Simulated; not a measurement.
Two free-standing sheets computed with an electronic-structure code: MoTe2 (2H monolayer, relaxed with r2SCAN, a = 3.561 Å); WTe2 (2H monolayer, relaxed with r2SCAN, a = 3.560 Å). Levels count from the vacuum; they are Kohn-Sham or hybrid levels of free sheets, without interface dipoles, strain from stacking or quasiparticle shifts. The values are computed, spin-unpolarised, and not measurements.

```tsv
level	MoTe2 valence top (eV)	MoTe2 conduction bottom (eV)	WTe2 valence top (eV)	WTe2 conduction bottom (eV)
PBE	-4.91	-3.86	-4.72	-3.70
r2SCAN	-5.05	-3.93	-4.85	-3.74
HSE06	-5.24	-3.78	-5.02	-3.60
PBE0	-5.57	-3.47	-5.34	-3.29
```

Problem. Work out the band offsets of the pair with HSE06.

Solution. Valence offset: -5.02 − (-5.24) = 0.22 eV, with WTe2 on top. Conduction offset: |-3.78 − (-3.60)| = 0.18 eV, with MoTe2 lower.

Problem. Which type of alignment is that, and where do carriers collect?

Solution. Type II: holes collect in WTe2 and electrons in MoTe2, across an interlayer gap of -3.78 − (-5.02) = 1.24 eV. All levels in the table give this type.

Problem. What is the lattice mismatch?

Solution. (3.560 − 3.561)/3.561 = 0.0 %, small enough for a commensurate stack with little strain.

Problem. Do the edges of WTe2 straddle the water redox levels at pH 0, −4.44 and −5.67 eV?

Solution. The conduction bottom, -3.60 eV, lies 0.84 eV above H⁺/H₂, and the valence top, -5.02 eV, 0.65 eV above O₂/H₂O: no.

Spin-orbit coupling is left out, which matters wherever the heavy atoms make up the band edges.

The meshes of the hybrids are coarse, so their gaps aren't converged to the digits shown.

Cost: 12 timed runs behind this (inputs of 3 atoms) took 8.6 s to 1.7 min of wall time each (median 18 s), on 2 to 4 threads of AMD EPYC 7R13 (Zen 3) or Arm Neoverse V1, plus one NVIDIA H100 GPU for 4 of the runs. For example: PBE band structure (2 runs), 8.6 to 9.9 s each on 2 to 4 threads; PBE0 single point (2 runs), 28 s to 1.7 min each on 2 to 4 threads, plus one NVIDIA H100 GPU for one of the runs. Each time covers all that its run computed. The hosts were shared, so the times are rough. The program was a development build.
